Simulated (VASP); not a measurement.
# SnGe7 (P-43m) in VASP: a series of runs

The runs below take SnGe7 through relaxation of cell and atoms, with PBEsol.

Everything below comes from runs of VASP 6.6.1. Logs are shortened: lines on timing, memory, paths and dates and some standing lists are left out, and cuts for length are marked.

**1. Starting point**

It takes space group P-43m (No. 215, cubic). Conventional cell: a = 5.759 Å, b = 5.759 Å, c = 5.759 Å, α = 90.00°, β = 90.00°, γ = 90.00°. Around Sn (site symmetry -43m) lie 4 Ge at 2.49 Å. Ge (site symmetry -42m) has 4 Ge at 2.49 Å as nearest neighbours. Ge (site symmetry 3m) has 1 Sn at 2.49 Å and 3 Ge at 2.49 Å as nearest neighbours.

The cell was built by a generator and needn't be a form met in nature.

**2. Relaxation of cell and atoms, PBEsol**

INCAR reads:

```
SYSTEM = SnGe7
PREC     = Accurate       ! precision mode
ENCUT    = 600            ! plane-wave cutoff, eV
EDIFF    = 1E-6           ! SCF threshold, eV
ISMEAR   = 0              ! smearing method
SIGMA    = 0.03           ! smearing width, eV
LREAL    = .False.        ! projectors in reciprocal space
LASPH    = .True.         ! aspherical terms in the spheres
NELM     = 80             ! most SCF steps
ALGO     = Normal         ! electronic algorithm
ISIF     = 3              ! what is computed and relaxed
LWAVE    = .False.        ! write WAVECAR
LCHARG   = .False.        ! write CHGCAR
GGA      = PS             ! functional
IBRION   = 2              ! ionic algorithm
NSW      = 90             ! ionic steps
EDIFFG   = -0.01          ! ionic threshold
KPAR     = 2
```

KPOINTS reads:

```
regular mesh
0
Gamma
  6 6 6
  0 0 0
```

POSCAR reads:

```
SnGe7
1.0
    5.7589282000      0.0000000000      0.0000000000
    0.0000000000     -5.7589282000      0.0000000000
    0.0000000000      0.0000000000     -5.7589282000
Sn Ge
1 7
Direct
    0.0000000000      0.5000000000      0.5000000000
    0.5000000000      0.0000000000      0.5000000000
    0.5000000000      0.5000000000      0.0000000000
    0.0000000000      0.0000000000      0.0000000000
    0.2500000000      0.2500000000      0.2500000000
    0.7500000000      0.7500000000      0.2500000000
    0.7500000000      0.2500000000      0.7500000000
    0.2500000000      0.7500000000      0.7500000000
```

Potentials or basis: VASP PAW PBE potentials, release 64 (Sn_d, Ge_d).

Run with:

```sh
cat potpaw_PBE.64/Sn_d/POTCAR potpaw_PBE.64/Ge_d/POTCAR > POTCAR
mpirun -np 2 vasp_std > vasp.out
```

OUTCAR:

```text
SYSTEM = SnGe7
   PREC = Accurate
   ENCUT = 600
   EDIFF = 1E-6
   ISMEAR = 0
   LREAL = .False.
   LASPH = .True.
   NELM = 80
   ISIF = 3
   GGA = PS
   IBRION = 2
   NSW = 90
   EDIFFG = -0.01

 ion  position               nearest neighbor table
   1  0.000  0.500  0.500-   5 2.49   6 2.49   7 2.49   8 2.49
   2  0.500  0.000  0.500-   5 2.49   6 2.49   7 2.49   8 2.49
   3  0.500  0.500  0.000-   5 2.49   6 2.49   7 2.49   8 2.49
   4  0.000  0.000  0.000-   5 2.49   6 2.49   7 2.49   8 2.49
   5  0.250  0.250  0.250-   1 2.49   2 2.49   3 2.49   4 2.49
   6  0.750  0.750  0.250-   1 2.49   2 2.49   3 2.49   4 2.49
   7  0.750  0.250  0.750-   1 2.49   2 2.49   3 2.49   4 2.49
   8  0.250  0.750  0.750-   1 2.49   2 2.49   3 2.49   4 2.49

  LATTYP: Found a simple cubic cell.
 ALAT       =     5.7589282000

  Lattice vectors:

 A1 = (   5.7589282000,   0.0000000000,   0.0000000000)
 A2 = (   0.0000000000,  -5.7589282000,   0.0000000000)
 A3 = (   0.0000000000,   0.0000000000,  -5.7589282000)

Analysis of symmetry for initial positions (statically):
=====================================================================
 Subroutine PRICEL returns:
 Original cell was already a primitive cell.

 Routine SETGRP: Setting up the symmetry group for a
 simple cubic supercell.

 Subroutine GETGRP returns: Found 24 space group operations
 (whereof  8 operations were pure point group operations)
 out of a pool of 48 trial point group operations.

The static configuration has the point symmetry D_2d.
 The point group associated with its full space group is T_d .

Analysis of symmetry for dynamics (positions and initial velocities):
=====================================================================
 Subroutine PRICEL returns:
 Original cell was already a primitive cell.

 Routine SETGRP: Setting up the symmetry group for a
 simple cubic supercell.

 Subroutine GETGRP returns: Found 24 space group operations
 (whereof  8 operations were pure point group operations)
 out of a pool of 48 trial point group operations.

The dynamic configuration has the point symmetry D_2d.
 The point group associated with its full space group is T_d .

 Subroutine INISYM returns: Found 24 space group operations
 (whereof  8 operations are pure point group operations),
 and found     1 'primitive' translations

----------------------------------------------------------------------------------------

                                     Primitive cell

  volume of cell :     190.9963

  direct lattice vectors                    reciprocal lattice vectors
     5.758928200  0.000000000  0.000000000     0.173643422  0.000000000  0.000000000
     0.000000000 -5.758928200  0.000000000     0.000000000 -0.173643422  0.000000000
     0.000000000  0.000000000 -5.758928200     0.000000000  0.000000000 -0.173643422

  length of vectors
     5.758928200  5.758928200  5.758928200     0.173643422  0.173643422  0.173643422

  position of ions in fractional coordinates (direct lattice)
     0.000000000  0.500000000  0.500000000
     0.500000000  0.000000000  0.500000000
     0.500000000  0.500000000  0.000000000
     0.000000000  0.000000000  0.000000000
     0.250000000  0.250000000  0.250000000
     0.750000000  0.750000000  0.250000000
     0.750000000  0.250000000  0.750000000
     0.250000000  0.750000000  0.750000000

  ion indices of the primitive-cell ions
   primitive index   ion index
                 1           1
                 2           2
                 3           3
                 4           4
                 5           5
                 6           6
                 7           7
                 8           8

----------------------------------------------------------------------------------------

 KPOINTS: regular mesh

Automatic generation of k-mesh.
 Grid dimensions read from file:
 generate k-points for:    6    6    6

 Generating k-lattice:

  Cartesian coordinates                     Fractional coordinates (reciprocal lattice)
     0.028940570  0.000000000  0.000000000     0.166666667  0.000000000  0.000000000
     0.000000000 -0.028940570  0.000000000     0.000000000  0.166666667  0.000000000
     0.000000000  0.000000000 -0.028940570     0.000000000  0.000000000  0.166666667

  Length of vectors
     0.028940570  0.028940570  0.028940570

  Shift w.r.t. Gamma in fractional coordinates (k-lattice)
     0.000000000  0.000000000  0.000000000

 Subroutine IBZKPT returns following result:
 ===========================================

 Found     20 irreducible k-points:

 Following reciprocal coordinates:
            Coordinates               Weight
  0.000000  0.000000  0.000000      1.000000
  0.166667  0.000000  0.000000      6.000000
  0.333333  0.000000  0.000000      6.000000
  0.500000  0.000000  0.000000      3.000000
  0.166667  0.166667  0.000000     12.000000
  0.333333  0.166667  0.000000     24.000000
[... 12 lines left out ...]
  0.500000  0.500000  0.333333      6.000000
  0.500000  0.500000  0.500000      1.000000
   k-points           NKPTS =     20   k-points in BZ     NKDIM =     20   number of bands    NBANDS=     67
   number of dos      NEDOS =    301   number of ions     NIONS =      8
   total plane-waves  NPLWV = 110592
   dimension x,y,z NGX =    48 NGY =   48 NGZ =   48
   dimension x,y,z NGXF=    96 NGYF=   96 NGZF=   96
   ions per type =               1   7
   NGX,Y,Z   is equivalent  to a cutoff of  13.86, 13.86, 13.86 a.u.
   NGXF,Y,Z  is equivalent  to a cutoff of  27.71, 27.71, 27.71 a.u.
 SYSTEM =  SnGe7
   PREC   = accura    normal or accurate (medium, high low for compatibility)
   ISTART =      0    job   : 0-new  1-cont  2-samecut
   ICHARG =      2    charge: 1-file 2-atom 10-const
   ISPIN  =      1    spin polarized calculation?
   LNONCOLLINEAR =      F non collinear calculations
   LSORBIT =      F    spin-orbit coupling
   LASPH  =      T    aspherical Exc in radial PAW
   ENCUT  =  600.0 eV  44.10 Ry    6.64 a.u.  11.50 11.50 11.50*2*pi/ulx,y,z
   NELM   =     80;   NELMIN=  2; NELMDL= -5     # of ELM steps
   EDIFF  = 0.1E-05   stopping-criterion for ELM
   LREAL  =      F    real-space projection
   EDIFFG = -.1E-01   stopping-criterion for IOM
   NSW    =     90    number of steps for IOM
   IBRION =      2    ionic relax: 0-MD 1-quasi-New 2-CG
   NFREE  =      1    steps in history (QN), initial steepest desc. (CG)
   ISIF   =      3    stress and relaxation
   ISYM   =      2    0-nonsym 1-usesym 2-fastsym
   POTIM  = 0.5000    time-step for ionic-motion
   TEBEG  =    0.0;   TEEND  =   0.0 temperature during run
   PSTRESS=    0.0 pullay stress
   NELECT =     112.0000    total number of electrons
   NUPDOWN=      -1.0000    fix difference up-down
   EMIN   =  10.00;   EMAX   =-10.00  energy-range for DOS
   EFERMI =   0.00;   METHOD = LEGACY
   ISMEAR =     0;   SIGMA  =   0.03  broadening in eV -4-tet -1-fermi 0-gaus
   EFERMI_NEDOS =   21; number of points for ismear=-14 and -15
   IALGO  =     38    algorithm
   IMIX   =      4    mixing-type and parameters
     AMIX     =   0.40;   BMIX     =  1.00
     AMIX_MAG =   1.60;   BMIX_MAG =  1.00
  volume/ion in A,a.u.               =      23.87       161.11
  Fermi-wavevector in a.u.,A,eV,Ry     =   1.370269  2.589433 25.546805  1.877637
  Thomas-Fermi vector in A             =   2.496070
   LORBIT       =      0    0 simple, 1 ext, 2 COOP (PROOUT), +10 PAW based schemes
   GGA     = PS    functional components
   LHFCALC =     F    Hartree Fock is set to
   AEXX    =    0.0000 exact exchange contribution
   IVDW    =     0    specifies the selected vdW correction
   LEPSILON=     F    determine dielectric tensor
   LRPA    =     F    only Hartree local field effects (RPA)
 conjugate gradient relaxation of ions
 non-spin polarized calculation
 Gauss-broadening in eV      SIGMA  =   0.03
  energy-cutoff  :      600.00
  volume of cell :      191.00
 maximum number of plane-waves:      6432
 NGX is ok and might be reduce to    48
   NGX = 23   NGY = 23   NGZ = 23

--------------------------------------- Ionic step        1  -------------------------------------------

 number of electron     112.0000012 magnetization

 Free energy of the ion-electron system (eV)
  ---------------------------------------------------
  ext. energy  EPLUGINS =         0.00000000
  ---------------------------------------------------
  free energy    TOTEN  =       -38.30839129 eV

  energy without entropy =      -38.30801032  energy(sigma->0) =      -38.30820080

------------------------ aborting loop because EDIFF is reached ----------------------------------------

  FORCE on cell =-STRESS in cart. coord.  units (eV):
  Direction    XX          YY          ZZ          XY          YZ          ZX
  --------------------------------------------------------------------------------------
  -------------------------------------------------------------------------------------
  Total        1.9274517      1.9274517      1.9274517     -0.0000000     -0.0000000     -0.0000000
  in kB       16.1684765     16.1684765     16.1684765     -0.0000000     -0.0000000     -0.0000000
  external PRESSURE =      16.1684765 kB  Pullay stress =       0.0000000 kB
[... 153 lines left out ...]
  energy  without entropy=      -38.5448104546  energy(sigma->0) =      -38.54499123

--------------------------------------- Ionic step        5  -------------------------------------------

 number of electron     112.0000061 magnetization

 Free energy of the ion-electron system (eV)
  ---------------------------------------------------
  ext. energy  EPLUGINS =         0.00000000
  ---------------------------------------------------
  free energy    TOTEN  =       -38.54524250 eV

  energy without entropy =      -38.54488102  energy(sigma->0) =      -38.54506176

 E-fermi :   4.8079     XC(G=0):  -9.9223

 val. band max:        4.7785494600   @ k =   0.1667   0.1667   0.0000
 cond. band min:       4.9378997154   @ k =   0.0000   0.0000   0.0000
 fundamental gap:      0.1593502554
 Fermi energy:         4.8078899023

 k-point     1 :       0.0000    0.0000    0.0000
  band No.  band energies     occupation
      1     -19.9045      2.00000
      2     -19.9045      2.00000
      3     -19.9045      2.00000
      4     -19.8789      2.00000
      5     -19.8789      2.00000
      6     -19.8789      2.00000
[... 1424 lines left out ...]
  FREE ENERGIE OF THE ION-ELECTRON SYSTEM (eV)
  ---------------------------------------------------
  free  energy   TOTEN  =       -38.5452425026 eV

  energy  without entropy=      -38.5448810194  energy(sigma->0) =      -38.54506176

 reached required accuracy - stopping structural energy minimisation
```

Wall time 6.1 min (2 MPI ranks of AMD EPYC 9R45 (Zen 5), shared host); peak memory 0.46 GiB.

Results:

```
Free energy                            : -38.5452 eV
Relaxed volume                         : 24.25 Å³/atom
Relaxed cell                           : a = 5.789 Å, b = 5.789 Å, c = 5.789 Å, α = 90.00°, β = 90.00°, γ = 90.00°
Space group after relaxing (to 0.05 Å) : P-43m (No. 215)
Energy gained by relaxing              : 29.6 meV/atom
Ionic steps                            : 5
Pressure after relaxing                : 0.1 GPa
Band gap on the k mesh                 : none (metal or under the smearing width)
```

The path:
| step | energy change (eV) | largest force (eV/Å) | pressure (GPa) | volume (Å³) |
| --- | --- | --- | --- | --- |
| 1 | 0.0000 | 1.3650 | 1.62 | 191.00 |
| 2 | -0.2153 | 0.2446 | -1.01 | 197.73 |
| 3 | -0.2159 | 0.1858 | -1.12 | 198.14 |
| 4 | -0.2368 | 0.0036 | 0.08 | 193.82 |
| 5 | -0.2369 | 0.0080 | 0.05 | 194.02 |

Final structure:
```yaml
crystal:
  lattice:
    - [5.78920, 0.00000, 0.00000]
    - [0.00000, -5.78920, 0.00000]
    - [0.00000, 0.00000, -5.78920]
  atoms:
    - { symbol: Sn, position: [0.00000, 0.50000, 0.50000] }
    - { symbol: Ge, position: [0.50000, 0.00000, 0.50000] }
    - { symbol: Ge, position: [0.50000, 0.50000, 0.00000] }
    - { symbol: Ge, position: [0.00000, 0.00000, 0.00000] }
    - { symbol: Ge, position: [0.25844, 0.24156, 0.24156] }
    - { symbol: Ge, position: [0.74156, 0.75844, 0.24156] }
    - { symbol: Ge, position: [0.74156, 0.24156, 0.75844] }
    - { symbol: Ge, position: [0.25844, 0.75844, 0.75844] }
```

Caveat: the PAW data sets were made with another functional, which shifts forces and pressure a little.

**3. Relaxation of cell and atoms, PBEsol**

This run uses another cell than the first one, of 24.25 Å³/atom, 1.016 times its volume.

INCAR, as its differences from that of step 2:

```diff
@@ -3,3 +3,3 @@
 ENCUT    = 600            ! plane-wave cutoff, eV
-EDIFF    = 1E-6           ! SCF threshold, eV
+EDIFF    = 1E-7           ! SCF threshold, eV
 ISMEAR   = 0              ! smearing method
@@ -16,3 +16,3 @@
 NSW      = 90             ! ionic steps
-EDIFFG   = -0.01          ! ionic threshold
+EDIFFG   = -0.005         ! ionic threshold
 KPAR     = 2
```

KPOINTS is that of step 2.

POSCAR reads:

```
SnGe7                                   
1.0
    5.7891983012     -0.0000000000      0.0000000000
    0.0000000000     -5.7891983012      0.0000000000
   -0.0000000000      0.0000000000     -5.7891983012
  Sn              Ge            
     1     7
Direct
     0.0000000000000000    0.5000000000000000    0.5000000000000000
     0.5000000000000000    0.0000000000000000    0.5000000000000000
     0.5000000000000000    0.5000000000000000    0.0000000000000000
     0.0000000000000000    0.0000000000000000    0.0000000000000000
     0.2584399354937102    0.2415600645062898    0.2415600645062898
     0.7415600645062899    0.7584399354937101    0.2415600645062898
     0.7415600645062899    0.2415600645062898    0.7584399354937101
     0.2584399354937102    0.7584399354937101    0.7584399354937101
```

Potentials or basis: VASP PAW PBE potentials, release 64 (Sn_d, Ge_d).

Run with:

```sh
cat potpaw_PBE.64/Sn_d/POTCAR potpaw_PBE.64/Ge_d/POTCAR > POTCAR
mpirun -np 2 vasp_std > vasp.out
```

OUTCAR:

```text
SYSTEM = SnGe7
   PREC = Accurate
   ENCUT = 600
   EDIFF = 1E-7
   ISMEAR = 0
   LREAL = .False.
   LASPH = .True.
   NELM = 80
   ISIF = 3
   GGA = PS
   IBRION = 2
   NSW = 90
   EDIFFG = -0.005

 ion  position               nearest neighbor table
   1  0.000  0.500  0.500-   5 2.59   6 2.59   7 2.59   8 2.59
   2  0.500  0.000  0.500-   5 2.48   6 2.48   7 2.48   8 2.48
[... 1668 lines left out ...]
  Total        0.0327274      0.0327274      0.0327274     -0.0000000      0.0000000      0.0000000
  in kB        0.2702010      0.2702010      0.2702010     -0.0000000      0.0000000      0.0000000
  external PRESSURE =       0.2702010 kB  Pullay stress =       0.0000000 kB

 VOLUME and BASIS-vectors are now :
 -----------------------------------------------------------------------------
  energy-cutoff  :      600.00
  volume of cell :      194.06
      direct lattice vectors                 reciprocal lattice vectors
     5.789552668  0.000000000 -0.000000000     0.172724916 -0.000000000 -0.000000000
     0.000000000 -5.789552668  0.000000000    -0.000000000 -0.172724916 -0.000000000
    -0.000000000  0.000000000 -5.789552668    -0.000000000 -0.000000000 -0.172724916

 POSITION                                       TOTAL-FORCE (eV/Angst)
 -----------------------------------------------------------------------------------
     -0.00000     -2.89478     -2.89478         0.000000      0.000000      0.000000
      2.89478      0.00000     -2.89478         0.000000      0.000000      0.000000
      2.89478     -2.89478     -5.78955        -0.000000      0.000000      0.000000
     -0.00000      0.00000     -5.78955        -0.000000      0.000000      0.000000
      1.49641     -1.39836     -1.39836         0.000779      0.000779      0.000779
      4.29314     -4.39119     -1.39836        -0.000779     -0.000779      0.000779
      4.29314     -1.39836     -4.39119        -0.000779      0.000779     -0.000779
      1.49641     -4.39119     -4.39119         0.000779     -0.000779     -0.000779
 -----------------------------------------------------------------------------------
    total drift:                               -0.000000      0.000000     -0.000000

  FREE ENERGIE OF THE ION-ELECTRON SYSTEM (eV)
  ---------------------------------------------------
  free  energy   TOTEN  =       -38.5455966663 eV

  energy  without entropy=      -38.5452351950  energy(sigma->0) =      -38.54541593

 reached required accuracy - stopping structural energy minimisation
```

Run time: 3 min. Hardware: 2 MPI ranks of AMD EPYC 9R45 (Zen 5), shared host; peak memory 0.46 GiB.

What came out:

```yaml
Free_energy: -38.5456 eV
Relaxed_volume: 24.26 Å³/atom
Relaxed_cell: a = 5.790 Å, b = 5.790 Å, c = 5.790 Å, α = 90.00°, β = 90.00°, γ = 90.00°
Space_group_after_relaxing_to_0.05_Å: P-43m (No. 215)
Energy_gained_by_relaxing: 0.0 meV/atom
Ionic_steps: 2
Pressure_after_relaxing: 0.0 GPa
Band_gap_on_the_k_mesh: none (metal or under the smearing width)
```

Final structure:
```cif
data_structure
_symmetry_space_group_name_H-M 'P 1'
_symmetry_Int_Tables_number 1
_cell_length_a 5.7896
_cell_length_b 5.7896
_cell_length_c 5.7896
_cell_angle_alpha 90.000
_cell_angle_beta 90.000
_cell_angle_gamma 90.000
_cell_volume 194.06
loop_
_atom_site_label
_atom_site_type_symbol
_atom_site_fract_x
_atom_site_fract_y
_atom_site_fract_z
_atom_site_occupancy
Sn1 Sn 0.00000 0.50000 0.50000 1
Ge1 Ge 0.50000 0.00000 0.50000 1
Ge2 Ge 0.50000 0.50000 0.00000 1
Ge3 Ge 0.00000 0.00000 0.00000 1
Ge4 Ge 0.25847 0.24153 0.24153 1
Ge5 Ge 0.74153 0.75847 0.24153 1
Ge6 Ge 0.74153 0.24153 0.75847 1
Ge7 Ge 0.25847 0.75847 0.75847 1
```

Caveat: the PAW data sets were made with another functional, which shifts forces and pressure a little.
